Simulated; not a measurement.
Method: DFT PBE, scalar-relativistic, plane waves, PAW. All cells share a 420 eV cutoff and Γ-centred k meshes spaced at most about 0.3 Å⁻¹ (about 0.25 or finer for metals, 2π included). No spin polarisation.

These are static total energies at zero pressure.

Two relaxed structures of Al₃Ru₂N:

A.

Space group Cmmm (No. 65). a = 4.791 Å, b = 9.800 Å, c = 4.422 Å, α = 90.00°, β = 90.00°, γ = 90.00°
| atom | site | symmetry | x | y | z |
| --- | --- | --- | --- | --- | --- |
| Al | 4i | m2m | 0.5000 | 0.1781 | 0.0000 |
| Al | 2d | mmm | 0.0000 | 0.0000 | 0.5000 |
| Ru | 4f | ..2/m | 0.2500 | 0.2500 | 0.5000 |
| N | 2b | mmm | 0.5000 | 0.0000 | 0.0000 |

B.

Space group P6/mmm (No. 191). a = 4.976 Å, b = 4.976 Å, c = 4.209 Å, α = 90.00°, β = 90.00°, γ = 120.00°
```tsv
atom	site	symmetry	x	y	z
Al	3f	mmm	0.5000	0.0000	0.0000
Ru	2d	-6m2	0.6667	0.3333	0.5000
N	1a	6/mmm	0.0000	0.0000	0.0000
```

Question: Which would you expect to be lower, and how large is the difference?

Answer: A is lower, by 260 meV/atom. A has space group Cmmm (No. 65), 17.3 Å³/atom and no gap on its mesh; B has space group P6/mmm (No. 191), 15.0 Å³/atom and no gap. Counting Al or Ru atoms around N (for each partner element, those within 1.25 times its shortest distance or 1.15 times the sum of covalent radii, where it is the nearest in units of that sum or under 1.3; the shortest distance is added where it exceeds 1.18 times the sum of covalent radii), A has N 2 and B has N 6 from 2.5 Å. The lower one is the more open, so pressure narrows the difference. Even the lower one lies +0.28 eV/atom against the reference forms of the elements (uncorrected), so neither is stable at this level. In A, Al on a site of symmetry m2m is surrounded by 1 N at 1.75 Å, 4 Ru at 2.61 Å and 2 Al at 2.78 Å; Ru is surrounded by 2 Ru at 2.40 Å and 6 Al at 2.61–2.73 Å; N is surrounded by 2 Al at 1.75 Å; 1 more site not described. In B, Al is surrounded by 4 Al at 2.49 Å, 2 N at 2.49 Å and 4 Ru at 2.55 Å; Ru has 6 Al at 2.55 Å and 3 Ru at 2.87 Å; around N lie 6 Al at 2.49 Å. Both come from invented guesses. The lowest form computed isn't among them: it has space group R-3m (No. 166), 12.9 Å³/atom and lies 230 meV/atom below the best shown.

Cells relaxed within their symmetry can be saddle points. Some types were kept out of the candidates beforehand, so the set may lack a known form.
